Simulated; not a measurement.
What a trial cell of TePd2 relaxes into

The calculation used an electronic-structure code, DFT PBE, scalar-relativistic, plane waves, PAW. Cutoff 420 eV, Γ-centred k mesh, Gaussian smearing, no spin polarisation in the final step.

TePd2 was placed on the cadmium chloride structure type (R-3m, No. 166), with Te in place of Cd, Pd in place of Cl, at a guessed volume.

```yaml
crystal:
  lattice:
    - [1.82418, 1.05319, 5.50948]
    - [-1.82418, 1.05319, 5.50948]
    - [0.00000, -2.10638, 5.50948]
  atoms:
    - { symbol: Te, position: [0.00000, 0.00000, 0.00000] }
    - { symbol: Pd, position: [0.75000, 0.75000, 0.75000] }
    - { symbol: Pd, position: [0.25000, 0.25000, 0.25000] }
```

Steps on the 6×6×6 mesh (3 atoms). 12 of 18 steps are shown, and the free energy counts from the last. Trial steps that were taken back and renewals of the plane-wave basis can be among the rows.

| step | ΔF (meV/atom) | V (Å³/atom) | P (GPa) | largest force component (eV/Å) |
| --- | --- | --- | --- | --- |
| 1 | 490.9 | 21.17 | 12.92 | 2.527 |
| 3 | 121.7 | 20.31 | -0.55 | 0.312 |
| 4 | 125.2 | 19.60 | 2.79 | 0.408 |
| 6 | 114.5 | 20.09 | 0.53 | 0.003 |
| 7 | 110.2 | 20.11 | 0.86 | 0.041 |
| 9 | 80.7 | 20.63 | -0.88 | 0.386 |
| 10 | 67.6 | 19.77 | 3.92 | 0.214 |
| 12 | 74.2 | 21.57 | -5.62 | 0.131 |
| 13 | 39.7 | 20.24 | -0.08 | 0.114 |
| 15 | 17.8 | 20.17 | 2.02 | 0.012 |
| 16 | 1.1 | 20.39 | 0.94 | 0.014 |
| 18 | 0.0 | 20.62 | -0.18 | 0.008 |

The cell was then made exact in the group found at 0.06 Å. A final relaxation ran on a 12×12×12 mesh. The relaxed crystal, Fm-3m (No. 225):

Space group Fm-3m (No. 225). a = 6.275 Å, b = 6.275 Å, c = 6.275 Å, α = 90.00°, β = 90.00°, γ = 90.00°
```
atom site symmetry x y z
  Te    4a m-3m  0.0000  0.0000  0.0000
  Pd    8c      -43m  0.2500  0.2500  0.7500
```

| Item | Value |
| --- | --- |
| Volume per atom | 20.59 Å³ |
| Density | 9.15 g/cm³ |
| Energy over the elements | -0.22 eV/atom |
| Gap on the 12×12×12 mesh | 0 eV (a metal) |

Formation energies are uncorrected and refer to the elements' standard structures at the same level.

The final run used a 12×12×12 mesh on its 3-atom cell and 0.10 eV smearing. For metals, differences of a few meV/atom aren't resolved. Spin–orbit coupling is left out.

Symmetry constrained the relaxation, so the result can be a saddle point.

Cost: 3 runs of about 1.7 core-minutes in all, on AMD EPYC 7R43 (Zen 3) (shared hosts).